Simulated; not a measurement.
**LaPb3 (AuCu3-type structure)**

Computed with an electronic-structure code (plane waves, PAW, 420 eV cutoff): PBE, scalar-relativistic, no spin polarisation, Γ-centred 8×8×8 mesh, 0.05 eV Gaussian smearing; PAW files: the program's generated set soft_2.

```
CELL_PARAMETERS angstrom
4.97846 0.00000 0.00000
0.00000 4.97846 0.00000
0.00000 0.00000 4.97846
ATOMIC_POSITIONS crystal
La 0.00000 0.00000 0.00000
Pb 0.00000 0.50000 0.50000
Pb 0.50000 0.50000 0.00000
Pb 0.50000 0.00000 0.50000
```

The start was a prototype's sites filled with these elements; the Crystallography Open Database holds the compound in this structure.

The run above is the reference. The same cell was run again with other input settings; several of them aren't fit for production, so the rows show the settings' effect and aren't properties of the material.

| keys changed | outcome | ΔE (meV/atom) | P (GPa) | gap on the mesh (eV) | cell moment (μB) | largest force component (eV/Å) | SCF iterations | rough core-seconds | new warnings |
| --- | --- | --- | --- | --- | --- | --- | --- | --- | --- |
| none (reference) | converged | 0.0 | 0.0 | metal | – | 0.000 | – | – | – |
| hamiltonian.dispersion: "d4"; scf.lower_state_search: "full"; scf.occupations.width: 0.05 → null; scf.occupations.method: "gaussian" → "tetrahedron" | converged | – | -2.1 | metal | – | 0.000 | 7 | 7 | band table not solved further; stability check not made; tetrahedron derivatives may miss energy slope |
| hamiltonian.hubbard: {"sites": [{"species": "La", "l": "f", "u_eff": 1.0}], "double_counting": "fll"}; hamiltonian.xc: "pbe" → "pbesol" | converged | – | -2.7 | metal | – | 0.000 | 10 | 12 | filled band counts differ across k points |
| scf.initial_density.chi_scale: 0.0 | converged | 0.0 | 0.0 | metal | – | 0.000 | 8 | 7 | – |
| scf.n_extra_bands: 2 | converged | 0.0 | 0.0 | metal | – | 0.000 | 6 | 8 | – |

These changes also left energy (to 0.1 meV/atom), pressure, gap, moment and forces as in the reference: scf.n_extra_bands: 32.

ΔE is the energy with the smearing extrapolated to zero. It is left out where the change alters the Hamiltonian or the spin treatment. The varied runs start from atomic densities (corrected by the program's trained start where that serves), with the default search for lower states unless a row changes it.

Task: What happens with these changes: hamiltonian.pseudopotentials: {"kind": "paw", "source": "jth"}; basis.ecutrho_ratio: 4 → 6; kpoints.mp_grid.shift: [0.5, 0.5, 0.5]?

Result: outcome converged, P (GPa) 0.0, gap on the mesh (eV) metal, largest force component (eV/Å) 0.000, SCF iterations 10, rough core-seconds 8, new warnings cutoff below recommended; radial quadrature taken.

Task: What happens with these changes: hamiltonian.hubbard: {"sites": [{"species": "La", "l": "f", "u_eff": 3.0}], "double_counting": "fll"}; kpoints.mp_grid.grid: [8, 8, 8] → [6, 6, 6]; hamiltonian.dispersion: "d4"?

Result: outcome converged, P (GPa) -1.7, gap on the mesh (eV) metal, largest force component (eV/Å) 0.000, SCF iterations 9, rough core-seconds 8, new warnings filled band counts differ across k points.

Changing scf.initial_density.chi_scale only steers the path to self-consistency, so the energy stays within 0.5 meV/atom.

Other pseudopotential files need their own cutoff; where it is too low, pressure and moments show the cutoff and not the files.

The pair part of a dispersion correction pulls inward (a three-body part mostly pushes out), and in metals and ionic crystals with large ions it often overbinds.

2 further runs (cut off, refused for memory, with changed atoms or starts, or in doubt) are left out.

Of the reference: For elements this heavy, spin–orbit coupling would shift levels and gaps; it isn't included here. The relaxed cell is 4 % larger in volume than the cell of this structure in the Crystallography Open Database (29.52 Å³/atom, 1968).

Hardware for the timed runs behind this: 4 threads of Intel Xeon Platinum 8488C (Sapphire Rapids). The hosts were shared with other jobs. The program was a development build.
